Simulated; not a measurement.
A crystal relaxed with r2SCAN in a plane-wave code has space group P-4m2 (No. 115) and a = 4.351 Å, c = 12.255 Å.

```csv
atom,site,x,y,z
Al,1a,0.0000,0.0000,0.0000
Sb,2g,0.0000,0.5000,0.1261
Xx,2f,0.5000,0.5000,0.2511
Sb,2g,0.5000,0.0000,0.3755
Xx,1d,0.0000,0.0000,0.5000
```

The r2SCAN gap is direct at Γ: 0.69 eV. The lowest empty level at X lies only 10 meV higher, so the place of the conduction bottom isn't settled. With HSE06 the valence top lies at Γ and the conduction bottom at X, 1.018 eV higher; the smallest vertical gap, at Γ, is 1.021 eV. Least and direct gap differ so little that the kind isn't settled. The lowest empty level at Γ lies only 2 meV higher, so the place of the conduction bottom isn't settled. With PBE the gap is 0.28 eV and direct, at Γ. Meshes: r2SCAN 6×6×2, HSE06 4×4×2, PBE 6×6×2.

**Question.** Which element is Xx?
A. B
B. In
C. Ga
D. Tl

**Answer.** C. Xx is Ga: AlGa3Sb4, ordered on the zincblende lattice (P-4m2) with 8 atoms a cell. Al is surrounded by 4 Sb at 2.67 Å; Sb is surrounded by 2 Ga at 2.66 Å and 2 Al at 2.67 Å; Ga is surrounded by 4 Sb at 2.66 Å; Sb is surrounded by 4 Ga at 2.66 Å.

Note: simulated data, non-magnetic, for a generated structure that need not be the stable one.

Spin-orbit coupling is left out, which matters wherever the heavy atoms make up the band edges.

The meshes of the hybrids are coarse, so their gaps aren't converged to the digits shown.

Cost: 6 timed runs behind this (inputs of 8 atoms) took 18 s to 3.2 min of wall time each (median 46 s), on 4 threads of Arm Neoverse V1. For example: r2SCAN single point, 18 s; PBE band structure, 23 s; PBE relaxation, 28 s; r2SCAN relaxation, 65 s; HSE06 single point, 2.9 min. Each time covers all that its run computed. The hosts were shared, and the program was a development build.
